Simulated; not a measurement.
The calculation used DFT PBE, scalar-relativistic, plane waves, PAW. All cells share a 420 eV cutoff and Γ-centred k meshes spaced at most about 0.3 Å⁻¹ (about 0.25 or finer for metals, 2π included). No spin polarisation.

These are static total energies at zero pressure.

Question: Order these relaxed structures of ZrInF3 by energy, lowest first, with the energy over the lowest of them.
1.

```cif
data_structure
_symmetry_space_group_name_H-M 'P6/mmm'
_symmetry_Int_Tables_number 191
_cell_length_a 4.4121
_cell_length_b 4.4121
_cell_length_c 6.4017
_cell_angle_alpha 90.000
_cell_angle_beta 90.000
_cell_angle_gamma 120.000
_cell_volume 107.92
loop_
_atom_site_label
_atom_site_type_symbol
_atom_site_symmetry_multiplicity
_atom_site_Wyckoff_symbol
_atom_site_fract_x
_atom_site_fract_y
_atom_site_fract_z
_atom_site_occupancy
Zr1 Zr 1 b 0.00000 0.00000 0.50000 1
In1 In 1 a 0.00000 0.00000 0.00000 1
F1 F 3 g 0.50000 0.00000 0.50000 1
```

2.

```cif
data_structure
_symmetry_space_group_name_H-M 'P4mm'
_symmetry_Int_Tables_number 99
_cell_length_a 3.5489
_cell_length_b 3.5489
_cell_length_c 8.4743
_cell_angle_alpha 90.000
_cell_angle_beta 90.000
_cell_angle_gamma 90.000
_cell_volume 106.73
loop_
_atom_site_label
_atom_site_type_symbol
_atom_site_symmetry_multiplicity
_atom_site_Wyckoff_symbol
_atom_site_fract_x
_atom_site_fract_y
_atom_site_fract_z
_atom_site_occupancy
Zr1 Zr 1 a 0.00000 0.00000 0.14287 1
In1 In 1 b 0.50000 0.50000 0.75581 1
F1 F 2 c 0.50000 0.00000 0.26823 1
F2 F 1 b 0.50000 0.50000 0.05332 1
```

Answer: 2 (0 meV/atom), 1 (284 meV/atom). Forms: cell 2 P4mm; cell 1 P6/mmm. Counting F atoms around In and Zr (those within 1.25 times the shortest such distance or 1.15 times the sum of covalent radii; a plus sign parts nearer from farther groups; the shortest distance is added where it is long for a bond): cell 2 has Zr 4+4, In 1 from 2.5 Å; cell 1 has Zr 6, In 12 from 3.9 Å. Both come from invented guesses.

Weakly bound directions are ill-defined at this level, which has no dispersion term (P4mm), and this can change margins and order among such cells. Cells relaxed within their symmetry can be saddle points. Some structure types and database cells were kept out of the candidates from the start, so a known form may be missing.
